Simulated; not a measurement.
Is this PbBrF structure a true minimum?

The structure comes from a generated guess, relaxed at this level; another structure or a mixture of phases may lie lower.

The calculation used an electronic-structure code, DFT PBE, scalar-relativistic, plane waves, PAW. Cutoff 420 eV; k points 6×6×6 on the computed 3-atom cell (Γ-centred); Gaussian smearing, width 0.02 eV; no spin polarisation.

The cell below (3 atoms, space group P-6m2 (No. 187)) is relaxed within its symmetry.

```cif
data_structure
_symmetry_space_group_name_H-M 'P 1'
_symmetry_Int_Tables_number 1
_cell_length_a 4.2798
_cell_length_b 4.2798
_cell_length_c 4.5599
_cell_angle_alpha 90.000
_cell_angle_beta 90.000
_cell_angle_gamma 120.000
_cell_volume 72.33
loop_
_atom_site_label
_atom_site_type_symbol
_atom_site_fract_x
_atom_site_fract_y
_atom_site_fract_z
_atom_site_occupancy
Pb1 Pb 0.33333 0.66667 0.50000 1
Br1 Br 0.66667 0.33333 0.00000 1
F1 F 0.00000 0.00000 0.50000 1
```

For the test a repeat of it with 6 atoms (edges 4.28, 4.56, 7.41 Å) was strained at random (σ = 1.5 % a component), the atoms were moved at random (σ = 0.10 Å), and all was relaxed again on a coarse 4×4×2 mesh (in the run’s order of axes) with 0.10 eV smearing, with no symmetry imposed.

Spin–orbit coupling, which can matter for Pb, is left out.

Question: Does it come back?

Answer: It returns, within 1 meV/atom of the unmoved cell on that mesh and with the same symmetry when read at 0.1 Å (P1 at 0.01 Å, so small strains and shifts remain). So it is stable against the distortions that fit this cell and that this random move excites. Modes that don't fit the cell aren't tested.

Wall-clock times, where recorded: PBE single point (6 atoms), 13 s; PBE cell relaxation (2 runs, 3 to 6 atoms), 37 s to 2.2 min each. They ran on one thread of Intel Xeon at 2.5 GHz (Skylake/Cascade Lake). Launch command: `dft run input.yaml --threads 1 --pin off --max-ram 2560MiB --backend cpu --events-out ev --progress --plain --runs-dir out`. The times give a sense of scale, and aren't a controlled comparison. The hosts were shared, so the times are rough. The program was a development build.
